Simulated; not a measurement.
# MgMo₃: rattling a relaxed structure

All numbers below come from DFT PBE, scalar-relativistic, plane waves, PAW. Cutoff 420 eV; k points 12×12×12 on the computed 4-atom cell (Γ-centred); Gaussian smearing, width 0.10 eV; no spin polarisation.

The cell below (4 atoms, Fm-3m (No. 225)) is relaxed within its symmetry. It is a trial structure, and others of MgMo₃ can lie lower.

```yaml
crystal:
  lattice:
    - [0.00000, 3.18080, 3.18080]
    - [3.18080, 0.00000, 3.18080]
    - [3.18080, 3.18080, 0.00000]
  atoms:
    - { symbol: Mg, position: [0.00000, 0.00000, 0.00000] }
    - { symbol: Mo, position: [0.50000, 0.50000, 0.50000] }
    - { symbol: Mo, position: [0.25000, 0.25000, 0.25000] }
    - { symbol: Mo, position: [0.75000, 0.75000, 0.75000] }
```

For the test a repeat of it with 8 atoms was strained at random by about 1.5 %, the atoms were moved at random (σ = 0.15 Å), and all was relaxed without symmetry on a coarse k mesh with 0.1 eV smearing.

The k mesh leaves about 4 meV/atom of noise in metals.

(1) Does it come back?

## Answers

(1) It returns to Fm-3m (No. 225), within 1 meV/atom of the start's energy. No instability shows in this cell, though one random start can't exclude a very soft mode.

Cost: 3 runs of about 11 core-minutes in all, on Arm Neoverse V2 (shared hosts).